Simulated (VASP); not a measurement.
# Si8H3 in VASP: further runs, part 2 of 2

VASP 6.6.1. Earlier steps stand in the parts before.

**4. Single point, rev-vdW-DF2**

Input file INCAR:

```
  PREC = Accurate
  ENCUT = 400
  EDIFF = 1E-7
  ISMEAR = 0
  SIGMA = 0.03
  LREAL = Auto
  LASPH = True
  NELM = 80
  ALGO = Fast
  ISIF = 2
  LWAVE = False
  LCHARG = False
  GGA = MK
  LUSE_VDW = True
  AGGAC = 0.0
  PARAM1 = 0.1234
  PARAM2 = 0.711357
  ZAB_VDW = -1.8867
  ISYM = 0
```

Input file KPOINTS:

```
regular mesh
0
Gamma
  1 1 1
```

Input file POSCAR:

```
Si8H3
1.0
    7.6805938572      7.6805938572      0.0000000000
   -7.6805938572      7.6805938572      0.0000000000
    0.0000000000      0.0000000000     23.4276500000
Si H
48 18
Direct
    0.6964000000      0.3001000000      0.4068000000
    0.8183000000      0.6799000000      0.4103000000
    0.0608000000      0.9438000000      0.4085000000
    0.3059000000      0.1937000000      0.4308000000
    0.9661000000      0.5366000000      0.4398000000
    0.2119000000      0.7894000000      0.4253000000
    0.4609000000      0.0328000000      0.4451000000
    0.5494000000      0.4474000000      0.4224000000
    0.8796000000      0.3894000000      0.3766000000
    0.8772000000      0.8718000000      0.3743000000
    0.1371000000      0.1269000000      0.3751000000
    0.3779000000      0.3646000000      0.3773000000
    0.1141000000      0.6255000000      0.3776000000
    0.3752000000      0.8901000000      0.3786000000
    0.6049000000      0.1173000000      0.3791000000
    0.6258000000      0.6186000000      0.3758000000
    0.0009000000      0.2519000000      0.3226000000
    0.0058000000      0.7478000000      0.3123000000
    0.2524000000      0.9972000000      0.3133000000
    0.4993000000      0.2491000000      0.3148000000
    0.2492000000      0.4986000000      0.3247000000
    0.4980000000      0.7540000000      0.3239000000
    0.7444000000      0.0022000000      0.3226000000
    0.7513000000      0.4991000000      0.3132000000
    0.8733000000      0.1262000000      0.2644000000
    0.8767000000      0.6252000000      0.2570000000
    0.1259000000      0.8767000000      0.2566000000
    0.3756000000      0.1243000000      0.2572000000
    0.1266000000      0.3751000000      0.2633000000
    0.3742000000      0.6254000000      0.2652000000
    0.6250000000      0.8736000000      0.2632000000
    0.6223000000      0.3752000000      0.2583000000
    0.7503000000      0.2496000000      0.2030000000
    0.7489000000      0.7513000000      0.2023000000
    0.9969000000      0.0031000000      0.2028000000
    0.2490000000      0.2512000000      0.2024000000
    0.0029000000      0.4978000000      0.2022000000
    0.2522000000      0.7479000000      0.2027000000
    0.5019000000      0.9974000000      0.2021000000
    0.4969000000      0.5027000000      0.2031000000
    0.8750000000      0.3750000000      0.1455000000
    0.8750000000      0.8750000000      0.1455000000
    0.1250000000      0.1250000000      0.1455000000
    0.3750000000      0.3750000000      0.1455000000
    0.1250000000      0.6250000000      0.1455000000
    0.3750000000      0.8750000000      0.1455000000
    0.6250000000      0.1250000000      0.1455000000
    0.6250000000      0.6250000000      0.1455000000
    0.9516000000      0.2984000000      0.1067000000
    0.7984000000      0.4516000000      0.1067000000
    0.9516000000      0.7984000000      0.1067000000
    0.7984000000      0.9516000000      0.1067000000
    0.2016000000      0.0484000000      0.1067000000
    0.0484000000      0.2016000000      0.1067000000
    0.4516000000      0.2984000000      0.1067000000
    0.2984000000      0.4516000000      0.1067000000
    0.2016000000      0.5484000000      0.1067000000
    0.0484000000      0.7016000000      0.1067000000
    0.4516000000      0.7984000000      0.1067000000
    0.2984000000      0.9516000000      0.1067000000
    0.7016000000      0.0484000000      0.1067000000
    0.5484000000      0.2016000000      0.1067000000
    0.7016000000      0.5484000000      0.1067000000
    0.5484000000      0.7016000000      0.1067000000
    0.2297000000      0.7703000000      0.4882000000
    0.2554000000      0.2368000000      0.4872000000
```

Potentials or basis: VASP PAW PBE potentials, release 64 (Si, H).

Launch:

```
> cat potpaw_PBE.64/Si/POTCAR potpaw_PBE.64/H/POTCAR > POTCAR
> mpirun -np 8 vasp_gam > vasp.out
```

OUTCAR:

```text
PREC = Accurate
   ENCUT = 400
   EDIFF = 1E-7
   ISMEAR = 0
   LREAL = Auto
   LASPH = True
   NELM = 80
   ISIF = 2
   GGA = MK
   ISYM = 0

 ion  position               nearest neighbor table
   1  0.696  0.300  0.407-   8 2.29  15 2.31   9 2.32  20 3.09  24 3.14
   2  0.818  0.680  0.410-  10 2.34  16 2.34   5 2.34  24 3.09
   3  0.061  0.944  0.408-  10 2.29  11 2.29   6 2.38  19 3.11
   4  0.306  0.194  0.431-  66 1.51  11 2.36  12 2.37   7 2.45
   5  0.966  0.537  0.440-   2 2.34   9 2.37  13 2.37
   6  0.212  0.789  0.425-  65 1.50  14 2.35  13 2.36   3 2.38
   7  0.461  0.033  0.445-  15 2.38  14 2.39   4 2.45
   8  0.549  0.447  0.422-   1 2.29  16 2.31  12 2.32
   9  0.880  0.389  0.377-   1 2.32  17 2.36  24 2.36   5 2.37
  10  0.877  0.872  0.374-   3 2.29   2 2.34  23 2.36  18 2.42
  11  0.137  0.127  0.375-   3 2.29  17 2.35   4 2.36  19 2.38
  12  0.378  0.365  0.377-   8 2.32  20 2.34  21 2.36   4 2.37
  13  0.114  0.626  0.378-  18 2.34   6 2.36  21 2.36   5 2.37
  14  0.375  0.890  0.379-  19 2.34   6 2.35  22 2.37   7 2.39
  15  0.605  0.117  0.379-   1 2.31  23 2.37  20 2.37   7 2.38
  16  0.626  0.619  0.376-   8 2.31   2 2.34  22 2.36  24 2.39
  17  0.001  0.252  0.323-  11 2.35   9 2.36  29 2.36  25 2.38
  18  0.006  0.748  0.312-  27 2.32  26 2.33  13 2.34  10 2.42
  19  0.252  0.997  0.313-  27 2.32  28 2.33  14 2.34  11 2.38   3 3.11
  20  0.499  0.249  0.315-  32 2.33  12 2.34  28 2.34  15 2.37   1 3.09
  21  0.249  0.499  0.325-  13 2.36  12 2.36  29 2.38  30 2.38
  22  0.498  0.754  0.324-  16 2.36  14 2.37  31 2.37  30 2.38
  23  0.744  0.002  0.323-  10 2.36  31 2.36  15 2.37  25 2.37
  24  0.751  0.499  0.313-  32 2.33  26 2.34   9 2.36  16 2.39   2 3.09   1 3.14
  25  0.873  0.126  0.264-  23 2.37  17 2.38  33 2.38  35 2.38
  26  0.877  0.625  0.257-  18 2.33  37 2.33  34 2.33  24 2.34
  27  0.126  0.877  0.257-  18 2.32  19 2.32  38 2.33  35 2.33
  28  0.376  0.124  0.257-  19 2.33  36 2.33  39 2.33  20 2.34
  29  0.127  0.375  0.263-  17 2.36  36 2.37  37 2.37  21 2.38
  30  0.374  0.625  0.265-  22 2.38  40 2.38  38 2.38  21 2.38
[... 22 lines left out ...]
  53  0.202  0.048  0.107-  43 1.49
  54  0.048  0.202  0.107-  43 1.49
[... 10 lines left out ...]
  65  0.230  0.770  0.488-   6 1.50
  66  0.255  0.237  0.487-   4 1.51

IMPORTANT INFORMATION: All symmetrisations will be switched off!
[... 233 lines left out ...]
 non-spin polarized calculation
 RMM-DIIS sequential band-by-band and
 Gauss-broadening in eV      SIGMA  =   0.03
  energy-cutoff  :      400.00
  volume of cell :     2764.07
 maximum number of plane-waves:     25105
 NGX is ok and might be reduce to    70
   NGX = 35   NGY = 35   NGZ = 77

 number of electron     209.9999963 magnetization

 Free energy of the ion-electron system (eV)
  ---------------------------------------------------
  ext. energy  EPLUGINS =         0.00000000
  ---------------------------------------------------
  free energy    TOTEN  =      -255.82521928 eV

  energy without entropy =     -255.82521928  energy(sigma->0) =     -255.82521928

 E-fermi :  -1.0179     XC(G=0):  -4.3672

 val. band max:       -1.1956734923   @ k =   0.0000   0.0000   0.0000
 cond. band min:      -0.6941080890   @ k =   0.0000   0.0000   0.0000
 fundamental gap:      0.5015654033
 Fermi energy:        -1.0178568641

 k-point     1 :       0.0000    0.0000    0.0000
  band No.  band energies     occupation
      1     -12.8218      2.00000
      2     -12.0122      2.00000
      3     -11.9726      2.00000
      4     -11.8221      2.00000
      5     -11.5430      2.00000
      6     -11.5083      2.00000
[... 109 lines left out ...]
    116       0.8528      0.00000
    117       0.8788      0.00000
 [bands above 117 left out]

------------------------ aborting loop because EDIFF is reached ----------------------------------------

  FORCE on cell =-STRESS in cart. coord.  units (eV):
  Direction    XX          YY          ZZ          XY          YZ          ZX
  --------------------------------------------------------------------------------------
  -------------------------------------------------------------------------------------
  Total       25.4451229     15.2773520      4.4081884     -0.0336601     -0.0178230      0.1760627
  in kB       14.7491439      8.8554441      2.5551854     -0.0195109     -0.0103310      0.1020539
  external PRESSURE =       8.7199244 kB  Pullay stress =       0.0000000 kB

 VOLUME and BASIS-vectors are now :
 -----------------------------------------------------------------------------
  energy-cutoff  :      400.00
  volume of cell :     2764.07
      direct lattice vectors                 reciprocal lattice vectors
     7.680593857  7.680593857  0.000000000     0.065099133  0.065099133  0.000000000
    -7.680593857  7.680593857  0.000000000    -0.065099133  0.065099133  0.000000000
     0.000000000  0.000000000 23.427650000     0.000000000  0.000000000  0.042684606

 POSITION                                       TOTAL-FORCE (eV/Angst)
 -----------------------------------------------------------------------------------
      3.04382      7.65371      9.53037        -0.050949     -0.008276     -0.007948
      1.06299     11.50707      9.61236         0.037927      0.003485     -0.047170
     -6.78196      7.71592      9.57020         0.033874      0.000088      0.029904
      0.86176      3.83722     10.09263        -0.024774      0.003173      0.054844
      3.29882     11.54163     10.30348        -0.019268     -0.010096      0.115970
     -4.43554      7.69058      9.96378        -0.014635     -0.002716      0.037992
[... 58 lines left out ...]
     -4.15213      7.68059     11.43738         0.012286     -0.002466      0.046387
      0.14286      3.78039     11.41395        -0.014305      0.001455      0.039127
 -----------------------------------------------------------------------------------
    total drift:                               -0.003751      0.001650     -0.029372

  FREE ENERGIE OF THE ION-ELECTRON SYSTEM (eV)
  ---------------------------------------------------
  free  energy   TOTEN  =      -255.8252192781 eV

  energy  without entropy=     -255.8252192781  energy(sigma->0) =     -255.82521928

Total vdW correction in eV:     34.9315065
```

Run time: 4 min. Hardware: 8 MPI ranks of AMD EPYC 9R45 (Zen 5), shared host; peak memory 0.83 GiB.

Results:

```
Free energy            : -255.8252 eV
Largest force          : 0.388 eV/Å
Band gap on the k mesh : 0.50 eV, direct
```

Forces on the atoms (eV/Å):
```
Si  -0.051 -0.008 -0.008
Si   0.038  0.003 -0.047
Si   0.034  0.000  0.030
Si  -0.025  0.003  0.055
Si  -0.019 -0.010  0.116
Si  -0.015 -0.003  0.038
Si   0.046  0.000  0.096
Si   0.034  0.007  0.093
Si  -0.013 -0.050  0.065
Si   0.022 -0.040  0.058
Si   0.000 -0.029  0.025
Si  -0.025  0.002  0.064
Si   0.003  0.030  0.030
Si   0.020 -0.019  0.033
Si   0.019  0.066  0.038
Si   0.018  0.042  0.063
Si   0.007  0.000  0.010
Si  -0.051 -0.021  0.078
Si  -0.036 -0.014  0.043
Si   0.037  0.017  0.024
Si  -0.005 -0.006  0.008
Si  -0.009 -0.002  0.026
Si  -0.003  0.003  0.030
Si  -0.012  0.036  0.066
Si   0.002  0.002 -0.009
Si  -0.010 -0.011 -0.005
Si  -0.008 -0.002 -0.005
Si  -0.003  0.001 -0.013
Si   0.002  0.002 -0.010
Si   0.007  0.004 -0.004
Si  -0.003 -0.003 -0.034
Si  -0.001  0.001 -0.005
Si   0.011  0.000 -0.026
Si  -0.007 -0.005 -0.017
Si  -0.013  0.000 -0.015
Si  -0.003  0.005 -0.028
Si   0.010  0.002 -0.031
Si   0.001 -0.005 -0.036
Si   0.010 -0.006 -0.001
Si  -0.010  0.009 -0.010
Si   0.223 -0.014 -0.107
Si  -0.274  0.014 -0.149
Si  -0.296  0.013 -0.129
Si  -0.259  0.021 -0.136
Si   0.287  0.054 -0.201
Si   0.316 -0.051 -0.220
Si   0.238  0.010 -0.131
Si  -0.234 -0.052 -0.094
H   -0.316 -0.026 -0.011
H    0.301  0.010  0.053
H   -0.296  0.026  0.066
H    0.310 -0.001 -0.018
H   -0.298 -0.032  0.065
H    0.321  0.006 -0.024
H   -0.299  0.031  0.054
H    0.342 -0.017 -0.017
H   -0.344  0.026 -0.028
H    0.302  0.004  0.053
H   -0.340 -0.021 -0.039
H    0.302 -0.009  0.054
H   -0.312  0.022 -0.025
H    0.301 -0.008  0.052
H   -0.297 -0.027  0.060
H    0.327  0.019 -0.004
H    0.012 -0.002  0.046
H   -0.014  0.001  0.039
```

Caveat: the PAW data sets were made with another functional, which shifts forces and pressure a little.

**5. The runs side by side**

| level | gap on the mesh (eV) | largest force (eV/Å) |
| --- | --- | --- |
| PBE+D3(BJ) | 0.50 | 0.35 |
| optB86b-vdW | 0.50 | 0.38 |
| rev-vdW-DF2 | 0.50 | 0.39 |

Alike in all rows: task single point; potentials or basis VASP PAW PBE potentials, release 64 (Si, H); no spin polarisation; cell as given; k mesh 1 × 1 × 1; cutoff (eV) 400; smearing gaussian 0.03 eV.

On the cell as given the gap runs from 0.50 eV (rev-vdW-DF2) to 0.50 eV (PBE+D3(BJ)).

Caveats: the PAW data sets were made with another functional, which shifts forces and pressure a little (some runs).

Absolute energies hang on the potentials; compare differences alone.
